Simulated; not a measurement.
## Eigenvalues along a path: BiB (buckled honeycomb layer)

```
CELL_PARAMETERS angstrom
3.87588 0.00000 0.00000
-1.93794 3.35661 0.00000
0.00000 0.00000 16.48870
ATOMIC_POSITIONS crystal
B 0.33333 0.66667 0.48518
Bi 0.66667 0.33333 0.51482
```

The layer was relaxed from a prototype, whose stability wasn't tested.

Computed with an electronic-structure code; functional PBE, with spin–orbit coupling. Settings: a Γ-centred 12×12×1 k mesh, Fermi–Dirac smearing of 0.05 eV, no spin polarisation. Methods: LAPW: all electrons, basis error target 1 meV/atom.

This run: spin-orbit coupling on.

Path points, in fractions of the reciprocal vectors: Γ (0.000, 0.000, 0.000), M (0.500, 0.000, 0.000), K (0.333, 0.333, 0.000). Levels in eV from the valence-band top; bands 25 to 50, counted from the lowest band of the run. The gap is 0.51 eV.

```
# k(1/Å) point b25 b26 b27 b28 b29 b30 b31 b32 b33 b34 b35 b36 b37 b38 b39 b40 b41 b42 b43 b44 b45 b46 b47 b48 b49 b50
0.000 Γ -23.97 -23.97 -23.92 -23.92 -21.05 -21.05 -20.96 -20.96 -20.93 -20.93 -12.43 -12.43 -3.36 -3.36 -0.97 -0.97 -0.12 -0.12 0.91 0.91 2.69 2.69 4.04 4.04 4.56 4.56
0.234 - -23.97 -23.97 -23.92 -23.92 -21.05 -21.04 -20.96 -20.96 -20.93 -20.93 -12.26 -12.25 -3.50 -3.14 -2.44 -1.71 -0.89 -0.74 1.89 1.93 2.77 2.90 4.01 4.28 4.69 4.74
0.468 - -23.96 -23.96 -23.92 -23.92 -21.03 -21.03 -20.95 -20.95 -20.94 -20.93 -11.77 -11.76 -4.65 -4.52 -2.66 -2.18 -1.52 -1.40 2.02 2.11 2.77 2.88 4.46 4.58 5.22 5.28
0.702 - -23.96 -23.95 -23.92 -23.91 -21.02 -21.02 -20.94 -20.94 -20.93 -20.93 -11.07 -11.06 -6.27 -6.27 -2.46 -2.35 -1.37 -1.28 1.45 1.68 2.27 2.31 5.08 5.09 6.21 6.21
0.936 M -23.95 -23.95 -23.91 -23.91 -21.02 -21.02 -20.94 -20.94 -20.92 -20.92 -10.63 -10.63 -7.06 -7.06 -2.54 -2.54 -0.87 -0.87 1.07 1.07 2.04 2.04 5.81 5.81 6.51 6.51
1.071 - -23.96 -23.95 -23.91 -23.91 -21.02 -21.01 -20.94 -20.94 -20.92 -20.92 -10.60 -10.60 -7.09 -6.97 -3.10 -2.63 -0.93 -0.68 1.01 1.06 2.36 2.61 5.76 5.82 6.55 6.56
1.206 - -23.96 -23.94 -23.91 -23.91 -21.03 -21.00 -20.94 -20.94 -20.93 -20.93 -10.50 -10.49 -7.10 -6.84 -3.91 -3.19 -0.75 -0.47 0.88 0.97 3.34 3.65 5.55 5.69 6.61 6.64
1.341 - -23.96 -23.94 -23.91 -23.91 -21.02 -20.98 -20.95 -20.94 -20.93 -20.93 -10.37 -10.37 -7.14 -6.73 -4.59 -3.69 -0.45 -0.20 0.65 0.78 4.41 4.59 5.23 5.36 6.59 6.70
1.476 K -23.96 -23.94 -23.91 -23.91 -21.02 -20.98 -20.95 -20.94 -20.93 -20.93 -10.30 -10.30 -7.18 -6.70 -4.84 -3.88 -0.20 0.00 0.51 0.52 4.95 4.98 5.04 5.12 6.65 6.86
1.746 - -23.96 -23.94 -23.92 -23.91 -21.03 -20.99 -20.95 -20.94 -20.93 -20.93 -10.72 -10.70 -6.68 -6.30 -4.17 -3.29 -1.07 -0.81 1.25 1.44 4.20 4.37 5.07 5.28 5.94 6.05
2.017 - -23.96 -23.96 -23.92 -23.92 -21.03 -21.02 -20.95 -20.94 -20.94 -20.93 -11.56 -11.55 -5.14 -4.81 -3.02 -2.21 -1.85 -1.73 2.26 2.36 3.34 3.62 4.13 4.59 5.13 5.40
2.287 - -23.97 -23.97 -23.92 -23.92 -21.04 -21.04 -20.96 -20.95 -20.93 -20.93 -12.20 -12.19 -3.57 -3.08 -2.73 -1.84 -1.22 -0.77 2.01 2.18 2.81 2.99 3.87 4.44 4.72 4.76
2.557 Γ -23.97 -23.97 -23.92 -23.92 -21.05 -21.05 -20.96 -20.96 -20.93 -20.93 -12.43 -12.43 -3.36 -3.36 -0.97 -0.97 -0.12 -0.12 0.91 0.91 2.69 2.69 4.04 4.04 4.56 4.56
```

Time and hardware: the run behind this (2 atoms in its input) took 4 min (wall time) on 2 threads of Intel Xeon at 2.5 GHz (Skylake/Cascade Lake), with a peak memory of 0.96 GiB. The command was `dft run input.yaml --threads 2 --pin off --max-ram 4096MiB --backend cpu --events-out ev --progress --plain --runs-dir out`. The host was shared, and the program was a development build.
